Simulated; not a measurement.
Below is a relaxed structure of YbHgH₂. The cell was found from a structure generator's guess, not taken from experiment.

The calculation used DFT PBE, scalar-relativistic, plane waves, PAW. Cutoff 420 eV, Γ-centred mesh, Gaussian smearing, no spin polarisation.

```
Yb Hg H
1.0
    -2.21219    2.21219    3.30771
     2.21219   -2.21219    3.30771
     2.21219    2.21219   -3.30771
Yb Hg H
1 1 2
Direct
  0.50000 0.50000 0.00000
  0.00000 0.00000 0.00000
  0.50000 0.00000 0.50000
  0.00000 0.50000 0.50000
```

Energies over the elements count from the elements' standard structures at the same level (H₂ as a molecule), with no fitted energy shifts. The references include crystalline Hg.

Task: Find its symmetry and describe it.

Result: I4/mmm (No. 139). Conventional cell: a = 4.424 Å, c = 6.615 Å. Around Yb lie 4 H at 2.21 Å and 6 Hg at 3.13–3.31 Å; Hg has 4 H at 2.21 Å and 6 Yb at 3.13–3.31 Å; H is surrounded by 2 Hg at 2.21 Å and 2 Yb at 2.21 Å.

Task: What is its formation energy per atom?

Result: −0.03 eV/atom.

Task: Is it a metal?

Result: Yes, bands cross the Fermi level on the 14×14×14 mesh.

The last run used a 14×14×14 mesh for its 4-atom cell and Gaussian smearing of 0.10 eV. For metals, differences of a few meV/atom aren't resolved. Spin–orbit coupling, which can matter for Hg, is left out. With hydrogen, zero-point motion can shift formation energies by some tens of meV/atom. The 4f shell of Yb is treated without a Hubbard U. Trial moments died out on the coarse mesh, so the last step has no spin; another magnetic start might hold. Symmetry constrained the relaxation, so the result can be a saddle point. Another cell of YbHgH2 relaxed alike, in P4/mmm, lies 66 meV/atom lower, so this cell isn't the stable form at this level.

Wall times with 4 atoms in the input, where recorded: PBE single point (2 runs), 4 to 17 s each; PBE cell relaxation (3 runs), 51 s to 2.3 min each. They ran on one thread of Arm Neoverse V1. Launch command: `dft run input.yaml --threads 1 --pin off --max-ram 2560MiB --backend cpu --events-out ev --progress --plain --runs-dir out`. This isn't a like-for-like benchmark. The hosts were shared with other jobs. The program was a development build.
